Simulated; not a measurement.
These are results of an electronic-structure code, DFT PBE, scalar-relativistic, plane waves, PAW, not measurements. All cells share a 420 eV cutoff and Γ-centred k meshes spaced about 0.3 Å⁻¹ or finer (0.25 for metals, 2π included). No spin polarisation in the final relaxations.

These are static total energies at zero pressure. All come from trial cells, and lower structures may exist.

Question: Order these relaxed structures of Cu3Mo2 by energy, lowest first, with the energy over the lowest of them.
A.

```cif
data_structure
_symmetry_space_group_name_H-M 'Cmme'
_symmetry_Int_Tables_number 67
_cell_length_a 3.1911
_cell_length_b 4.1976
_cell_length_c 20.5492
_cell_angle_alpha 90.000
_cell_angle_beta 90.000
_cell_angle_gamma 90.000
_cell_volume 275.26
loop_
_atom_site_label
_atom_site_type_symbol
_atom_site_symmetry_multiplicity
_atom_site_Wyckoff_symbol
_atom_site_fract_x
_atom_site_fract_y
_atom_site_fract_z
_atom_site_occupancy
Cu1 Cu 4 g 0.50000 0.25000 0.04587 1
Cu2 Cu 4 g 0.50000 0.75000 0.13772 1
Cu3 Cu 4 g 0.50000 0.25000 0.23037 1
Mo1 Mo 4 g 0.50000 0.25000 0.44417 1
Mo2 Mo 4 g 0.50000 0.75000 0.33356 1
```

B.

```cif
data_structure
_symmetry_space_group_name_H-M 'I4/mmm'
_symmetry_Int_Tables_number 139
_cell_length_a 3.1698
_cell_length_b 3.1698
_cell_length_c 13.8691
_cell_angle_alpha 90.000
_cell_angle_beta 90.000
_cell_angle_gamma 90.000
_cell_volume 139.36
loop_
_atom_site_label
_atom_site_type_symbol
_atom_site_symmetry_multiplicity
_atom_site_Wyckoff_symbol
_atom_site_fract_x
_atom_site_fract_y
_atom_site_fract_z
_atom_site_occupancy
Cu1 Cu 4 e 0.50000 0.50000 0.08952 1
Cu2 Cu 2 a 0.00000 0.00000 0.00000 1
Mo1 Mo 4 e 0.00000 0.00000 0.20275 1
```

C.

```cif
data_structure
_symmetry_space_group_name_H-M 'P-3m1'
_symmetry_Int_Tables_number 164
_cell_length_a 2.7017
_cell_length_b 2.7017
_cell_length_c 21.9846
_cell_angle_alpha 90.000
_cell_angle_beta 90.000
_cell_angle_gamma 120.000
_cell_volume 138.97
loop_
_atom_site_label
_atom_site_type_symbol
_atom_site_symmetry_multiplicity
_atom_site_Wyckoff_symbol
_atom_site_fract_x
_atom_site_fract_y
_atom_site_fract_z
_atom_site_occupancy
Cu1 Cu 2 c 0.00000 0.00000 0.86286 1
Cu2 Cu 2 d 0.33333 0.66667 0.77075 1
Cu3 Cu 2 d 0.33333 0.66667 0.04558 1
Mo1 Mo 2 d 0.33333 0.66667 0.33144 1
Mo2 Mo 2 d 0.66667 0.33333 0.44379 1
```

Answer: A (0 meV/atom), C (118 meV/atom), B (130 meV/atom). Forms: A Cu and Mo ordered on bcc sites, Cmme; C P-3m1; B I4/mmm. Counting all near atoms (those within 1.25 times the shortest distance at each site; a plus sign parts nearer from farther groups; a slash parts the counts of unlike sites): A has Cu 12, Mo 14/8+6; C has Cu 12, Mo 12; B has Cu 10/10+4, Mo 10+4. Even the lowest lies +0.11 eV/atom against the elements.

For metals, differences of a few meV/atom aren't resolved. With atoms moved at random, Cmme came back. Without a clear test, and held by symmetry: P-3m1 and I4/mmm. Some structure types and database cells were kept out of the candidates from the start, so a known form may be missing.

Time and hardware: 6 of the runs behind this (PBE cell relaxation; inputs of 5 to 10 atoms) took 41 s to 8.6 min of wall time each (median 2.1 min), on one thread of Intel Xeon Platinum 8259CL (Skylake/Cascade Lake). Launch command: `dft run input.yaml --threads 1 --pin off --max-ram 2560MiB --backend cpu --events-out ev --progress --plain --runs-dir out`. The hosts were shared, and the program was a development build.
